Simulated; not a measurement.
CuO:

```
CELL_PARAMETERS angstrom
0.00000 2.32725 2.32725
2.32725 0.00000 2.32725
2.32725 2.32725 0.00000
ATOMIC_POSITIONS crystal
Cu 0.00000 0.00000 0.00000
O 0.25000 0.25000 0.25000
```

Measurements of this composition are mostly on another form, of space group No. 15.

Program: an electronic-structure code. Alike in all runs: potentials or basis built-in PAW; no spin polarisation; cell as given; k mesh 6 × 6 × 6; smearing fermi-dirac 0.05 eV; the mesh is coarse, so values aren't converged.

Q: Order these runs on this cell by their pressure, lowest first.
A. level LDA; cutoff (eV) 420; points for each segment of the path 14
B. level r2SCAN; cutoff (eV) 500; points for each segment of the path 14
C. level BLYP; cutoff (eV) 420; points for each segment of the path 14
D. level r2SCAN0; cutoff (eV) 500
E. level HSE06; cutoff (eV) 420; points for each segment of the path 4

A: A (-20.6 GPa), D (-16.8 GPa), B (-14.8 GPa), E (-13.2 GPa), C (-5.1 GPa).

Caveats: all runs use coarse meshes; an odd number of electrons without spin polarisation forces a metal; a magnetic or distorted state may lie lower; the run has no spin polarisation; the PAW data sets come from PBE, with cores solved anew for the run's functional, which leaves a small shift of forces and pressure; the thresholds are loose for stress (some runs).

Wall-clock times with 2 atoms in the input: BLYP band structure, 2.2 s; LDA band structure, 3 s; r2SCAN band structure, 3.7 s; r2SCAN0 single point, 21 s; HSE06 band structure, 2.3 min. They ran on 2 threads of Arm Neoverse V1. The times give a sense of scale, and aren't a controlled comparison. The hosts were shared with other jobs. The program was a development build.
